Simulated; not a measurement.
Settings compared: CaCoSO

Input:

```yaml
crystal:
  lattice:
    - [1.87890663, 3.25436075, 0.0]
    - [-1.87890663, 3.25436075, 0.0]
    - [0.0, 0.0, 11.3668858]
  atoms:
    - { symbol: Co, position: [0.0, 0.0, 0.44016] }
    - { symbol: Co, position: [0.0, 0.0, 0.94016] }
    - { symbol: Ca, position: [0.33333, 0.33334, 0.70707] }
    - { symbol: Ca, position: [0.66667, 0.66666, 0.20707] }
    - { symbol: S, position: [0.66667, 0.66666, 0.52821] }
    - { symbol: S, position: [0.33333, 0.33334, 0.02821] }
    - { symbol: O, position: [0.0, 0.0, 0.2756] }
    - { symbol: O, position: [0.0, 0.0, 0.7756] }
  symmetry: { tolerance: 0.0003 }
kpoints:
  mp_grid: { grid: [6, 6, 2], shift: [0, 0, 0] }
magnetization:
  spin_polarized: false
scf:
  occupations: { method: cold, width: 0.0248 }
hamiltonian:
  pseudopotentials: { kind: paw }
  xc: r2scan
basis:
  ecutwfc: 500
output:
  forces: true
  stress: true
  eigenvalues: true
  write_density: true
  write_potential: true
  elf: true
  volumetric_format: npy
```

Run with:

```bash
dft run input.yaml --threads 1 --pin off --max-ram 2560MiB --backend cpu --events-out ev --progress --plain --runs-dir out
```

Origin of the cell: a known structure type with other elements, at an estimated volume, so it need not be a known compound.

Output of this run (shortened):

```
Warning: the atoms were moved onto the symmetric positions of the space group found under crystal.symmetry.tolerance 3.0e-4 (fractional; no operation is sought that the atoms, as they stand i […]
Pseudopotentials: kind: paw
Pseudopotential: Co, paw, valence charge 17, recommended cutoff 500 eV (meta_gga), Co.paw
Pseudopotential: Ca, paw, valence charge 10, recommended cutoff 500 eV (meta_gga), Ca.paw
Pseudopotential: S, paw, valence charge 6, recommended cutoff 500 eV (meta_gga), S.paw
Pseudopotential: O, paw, valence charge 6, recommended cutoff 500 eV (meta_gga), O.paw
Functional definition: r2SCAN
  exchange = r2scan_x(k0 = k0, k1 = k1, a1 = a1)
  correlation = r2scan_c
Crystal: 8 atoms, lattice volume = 139.009 Å³
Basis set: ecut = 500 eV, 3533 PW (Γ), exchange–correlation on 120×120×360 points (64 copies of the dense FFT grid, shifted against one another)
[… 16 lines left out …]
Initial density: superposition of atomic densities (neutral atoms: chi_scale 0, normalization atom), corrected by the library's trained network
Functional: x = r2scan, c = r2scan; τ floored in thin density (d = 2e-4 eV/Å³)
SCF iter   1: F=—  HF=-16861.336459 eV  Δρ=1.28e-2  dr2=1.54e-1  dr2_τ=2.37e-1  defer=1
SCF iter   2: F=—  HF=-16861.557405 eV  S|Δr|=    0.00e0  Δρ=1.07e-2  dr2=5.39e-2  dr2_τ=5.01e-3  defer=36
SCF iter   3: F=—  HF=-16861.543914 eV  S|Δr|=    0.00e0  Δρ=4.99e-3  dr2=1.28e-2  dr2_τ=4.24e-4  defer=36
SCF iter   4: F=—  HF=-16861.542447 eV  S|Δr|=    0.00e0  Δρ=1.56e-3  dr2=2.35e-3  dr2_τ=1.67e-4  defer=36
SCF iter   5: F=—  HF=-16861.542314 eV  S|Δr|=    0.00e0  Δρ=5.14e-4  dr2=2.14e-4  dr2_τ=1.73e-5  defer=36
SCF iter   6: F=—  HF=-16861.542352 eV  S|Δr|=    0.00e0  Δρ=2.95e-4  dr2=9.44e-5  dr2_τ=1.77e-6  defer=36
SCF iter   7: F=—  HF=-16861.542417 eV  S|Δr|=    0.00e0  Δρ=9.53e-5  dr2=1.46e-5  dr2_τ=6.94e-7  defer=36
SCF iter   8: F=—  HF=-16861.542417 eV  S|Δr|=    0.00e0  Δρ=8.83e-5  dr2=7.16e-6  dr2_τ=1.45e-7  defer=36
SCF iter   9: F=—  HF=-16861.542416 eV  S|Δr|=    0.00e0  Δρ=1.81e-5  dr2=3.68e-7  dr2_τ=2.44e-8  defer=36
SCF iter  10: F=-16861.542416 eV  HF=-16861.542416 eV  S|Δr|=    0.00e0  Δρ=7.72e-6  dr2=6.20e-8  dr2_τ=2.25e-9
SCF 1 converged in 10 iterations: F = -16861.542416 eV  dr2 = 6.20e-8
SCF converged after 10 iterations
Stability not checked: this state was not tested for a lower state beside it, because cold or Methfessel-Paxton smearing, or corrected tetrahedra, fill the levels in a way that the test cannot read (fill_not_monotonic; […]
Free energy (F): -16861.542416 eV
Harris-Foulkes:  -16861.542416 eV  (|F-HF|=5.03e-8)
Internal energy: -16861.541975 eV  (E = F + TS)
E sigma→0 (E₀):  -16861.542269 eV
Entropy (-TS):   -0.000441 eV (-0.055 meV/atom)
Fermi energy:    8.133528 eV
--- Per-component energies (eV) ---
  E_band       = -1152.961494
  E_kinetic    = 2015.098055
  E_local      = -10863.363737  (includes V_loc(G=0)·N_el)
  E_nonlocal   = 1204.010776
  E_hartree    = 4441.979759
  E_xc         = -912.994254
  E_vxc        = -1239.118968  (∫ρ·V_xc dr)
  E_paw        = -6317.990566  (= ΣΔE_a)
  E_vpaw       = -1228.232654  (= ΣTr[D̂ρ^β])
  E_aug_tail   = 0.002001  (compensation charges beyond the density's cutoff)
  E_vtau       = 74.662376  (kinetic-family band-sum trace: ∫τ·v_τ [+ j·A + Jᵃ·Aᵃ] dr)
  E_ewald      = -6426.968851
  E_core_change = -1.315158  (= ΣΔE_core)
  E_smearing   = -0.000441  (= −TS)
  Σ components = -16861.542416   (vs F -16861.542416, Δ=0.00e0)
[… 4 lines left out …]
  atom   4  Ca    -0.000000     0.000000     0.415606
  atom   5  S      0.000000     0.000000    -1.689942
  atom   6  S     -0.000000    -0.000000    -1.689942
  atom   7  O     -0.000000     0.000000     0.335903
  atom   8  O      0.000000     0.000000     0.335903
  max |Σ_I F_I| component: 1.67e-4 eV/Å
--- Stress (GPa, compression-positive) ---
      -11.963229       0.000000       0.000000
        0.000000     -11.963229       0.000000
        0.000000       0.000000      -7.828960
  P = ⅓ Tr σ = -10.5851 GPa (-105.851 kbar)
```

The same input was run again with these changes:

1. `hamiltonian.hubbard` default → { sites: [{ species: Co, l: d, u_eff: 3.0 }], double_counting: amf }
2. `basis.ecutrho_ratio` default → 6
3. `scf.lower_state_search` default → standard; `scf.initial_density.chi_scale` default → 0.1
4. `magnetization` { spin_polarized: false } → { spin_polarized: true, spin_orbit: true }; `hamiltonian.pseudopotentials` { kind: paw } → { kind: nc }; `scf.max_iter` default → 60; typed moments: none

```tsv
run	end	SCF iterations	P (GPa)	max force component (eV/Å)	gap on mesh (eV)	moment (μB)	ΔE(σ→0) (meV/atom)
base	converged	10	-10.59	1.690	none	–	0
1	converged	16	-6.60	0.655	none	–	–
2	converged	10	-10.59	1.690	none	–	0.00
3	converged	14	-10.58	1.690	none	–	0.00
4	input refused	0	–	–	–	–	–
```

Energies are compared only where functional, datasets, charge and starting cell are the same.

Caveats of the base run: no spin polarisation, so a magnetic state may lie lower; the k mesh is coarse if the cell is a metal.

Time of the base run: 29 s of wall time on 1 CPU thread(s) of a shared host, from the program's own first density.
